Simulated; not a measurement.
Ti₃AlB₃ under compression: one row to predict

The structure comes from a proposed guess, relaxed at this level; another structure or a mixture of phases may lie lower.

Level of theory: DFT PBE, scalar-relativistic, plane waves, PAW. Settings of the last relaxation (14-atom cell): 420 eV, 12×12×2 k points, Gaussian smearing of 0.10 eV, no spin polarisation.

```
Ti Al B
1.0
     3.01140    0.00000    0.00000
    -1.50570    2.60795    0.00000
     0.00000    0.00000   21.01769
Ti Al B
6 2 6
Direct
  0.66667 0.33333 0.44766
  0.33333 0.66667 0.55234
  0.00000 0.00000 0.07747
  0.00000 0.00000 0.92253
  0.00000 0.00000 0.77140
  0.00000 0.00000 0.22860
  0.66667 0.33333 0.66289
  0.33333 0.66667 0.33711
  0.66667 0.33333 0.84566
  0.33333 0.66667 0.84505
  0.33333 0.66667 0.99990
  0.66667 0.33333 0.00010
  0.33333 0.66667 0.15434
  0.66667 0.33333 0.15495
```

The cell was set to several volumes, with shape and atoms relaxed at each where symmetry leaves them free. Pressure is positive in compression, and energies count from the lowest row. No row has a gap on its mesh.

```csv
row,V (Å³/atom),P (GPa),ΔE (meV/atom)
1,10.375,26.08,104.1
2,10.729,18.07,55.5
3,11.083,?,?
4,11.437,5.16,5.6
5,11.790,0.00,0.0
6,12.144,-4.44,5.0
7,12.498,-8.25,19.1
8,12.969,-12.46,49.8
```

Task: Find B = −V·ΔP/ΔV from rows 4 and 6 and from rows 1 and 2, and from the two its slope B′ and its value B0 at zero pressure.

Result: Rows 4 and 6 give −(11.437 + 12.144)/2 × (-4.44 − (5.16))/(12.144 − 11.437) = 160.1 GPa at a mean pressure of 0.36 GPa. Rows 1 and 2 give −(10.375 + 10.729)/2 × (18.07 − (26.08))/(10.729 − 10.375) = 238.8 GPa at a mean pressure of 22.07 GPa. So B′ = (238.8 − 160.1)/(22.07 − (0.36)) = 3.63 and B0 = 160.1 − 3.63 × (0.36) = 158.8 GPa. A third-order Birch–Murnaghan fit to all the energies gives B0 = 158.9 GPa and B′ = 3.9.

Task: Estimate the pressure and energy of row 3.

Result: From row 5, V0 = 11.790 × (1 + (0.00)/158.8) = 11.790 Å³/atom. Murnaghan's form P = (B0/B′)·[(V0/V)^B′ − 1] gives (158.8/3.63) × [(11.790/11.083)^3.63 − 1] = 11.01 GPa; the computed pressure is 11.14 GPa, so the estimate is off by -0.13 GPa. The work of compression from row 4, with the mean of the two pressures, gives ΔE = 5.6 + (11.01 + 5.16)/2 × (11.437 − 11.083)/160.2 × 1000 = 23.5 meV/atom (1 eV/Å³ = 160.2 GPa); the computed value is 23.4 meV/atom.

All volumes keep the k mesh of the relaxed cell. A later test with randomly moved atoms came back to the same energy, though modes that don't fit the test's cell weren't probed.

Wall-clock times with 14 atoms in the input, where recorded: PBE cell relaxation (2 runs), 19 to 88 s each; PBE fixed-volume relaxation (7 runs), 77 to 96 s each. They ran on one thread of Intel Xeon Platinum 8488C (Sapphire Rapids). Launch command: `dft run input.yaml --threads 1 --pin off --max-ram 2560MiB --backend cpu --events-out ev --progress --plain --runs-dir out`. Each time covers all that its run computed. The hosts were shared, so the times are rough. The program was a development build.
